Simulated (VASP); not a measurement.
CsCl in VASP 6.6.1, single-point calculation

INCAR

```
LASPH = .TRUE.
ISIF = 2
NELM = 53
LREAL = .FALSE.
IBRION = -1
SIGMA = 0.02
LCHARG = .FALSE.
NSW = 0
LWAVE = .FALSE.
NBANDS = 15
ENCUT = 520
EDIFF = 1E-7
ISMEAR = -1
PREC = Accurate
GGA = ZZ
```

KPOINTS

```
KPOINTS created by Atomic Simulation Environment
0
Gamma
6 6 6
0 0 0
```

POSCAR

```
Cs Cl
 1.0000000000000000
     0.0000000000000000    3.9056403016000001    3.9056403016000001
     4.0228095107000001    0.0000000000000000    3.9056403016000001
     4.0228095107000001    3.9056403016000001    0.0000000000000000
 Cs  Cl
   1   1
Cartesian
  0.0000000000000000  0.0000000000000000  0.0000000000000000
  2.0114047553500001  1.9528201507999998  1.9528201507999998
```

The recommended PBE PAW datasets give the neutral cell 16 valence electrons.

Command

```
mpirun -np 1 vasp_std
```

Q: Predict the outcome of this run.

A: VASP stopped before the first electronic step.

Standard output (part)

```
POSCAR found type information on POSCAR CsCl
 POSCAR found :  2 types and       2 ions
|     EEEEEEE  RRRRRR   RRRRRR   OOOOOOO  RRRRRR      ###     ###     ###     |
|     E        R     R  R     R  O     O  R     R     ###     ###     ###     |
|     E        R     R  R     R  O     O  R     R     ###     ###     ###     |
|     EEEEE    RRRRRR   RRRRRR   O     O  RRRRRR       #       #       #      |
|     E        R    R   R    R   O     O  R    R      ###     ###     ###     |
|     EEEEEEE  R     R  R     R  OOOOOOO  R     R     ###     ###     ###     |
|     Error: One of the selected functionals does not exist.                  |
|       ---->  I REFUSE TO CONTINUE WITH THIS SICK JOB ... BYE!!! <----       |
```

The fault: unknown functional word.

Time and hardware: the VASP run behind this (2 atoms in its input) lasted 0.8 s of wall time on one MPI rank of Intel Xeon Platinum 8488C. The host was shared with other jobs.
